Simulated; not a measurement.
**Piezoelectric tensor of TiPdSe2**

Theory: DFT PBE, scalar-relativistic, plane waves, PAW. Plane waves to 420 eV; Γ-centred k mesh 10×10×6; fixed occupations. No spin polarisation.

Equilibrium structure at this level:
```xyz
4
Lattice="4.0635 0.0000 0.0000 0.0000 4.0635 0.0000 0.0000 0.0000 6.4723" Properties=species:S:1:pos:R:3 pbc="T T T"
Ti    2.0317    2.0317    0.0000
Pd    0.0000    0.0000    0.0000
Se    0.0000    2.0317    1.5029
Se    2.0317    0.0000    4.9693
```

The cell was found from a structure generator's guess, not taken from experiment. No dispersion correction is applied, so modes and constants that involve weak contacts between layers, chains or molecules come out too soft.

Q: Give the relaxed-ion proper piezoelectric stress tensor e_iJ (C/m², Voigt columns xx yy zz yz xz xy).

A:
```
x    0.000  0.000  0.000  0.000 -0.008  0.000
y    0.000  0.000  0.000  0.008  0.000  0.000
z    0.096 -0.096  0.000  0.000  0.000  0.000
```
Signs follow the orientation of the cell as given.

Q: With the elastic constants (GPa, Voigt order)
C11 = 61.5, C12 = 25.3, C13 = 1.2, C22 = 61.5, C23 = 1.2, C33 = 2.6, C44 = 0.3, C55 = 0.3, C66 = 34.0 GPa; the others vanish.
find the strain coefficients d = e·C⁻¹ (pC/N).

A:
```
x     0.0   0.0   0.0   0.0 -23.4   0.0
y     0.0   0.0   0.0  23.4   0.0   0.0
z     2.6  -2.6   0.0   0.0   0.0   0.0
```

Time and hardware: the PBE elastic-constant run behind this (4 atoms in its input) needed 22 min of wall time on one thread of Intel Xeon 6975P-C (Granite Rapids), with a peak memory of 1.3 GiB. Launch command: `dft run input.yaml --threads 1 --pin off --max-ram 2560MiB --backend cpu --events-out ev --progress --plain --runs-dir out`. The host was shared with other jobs. The program was a development build.
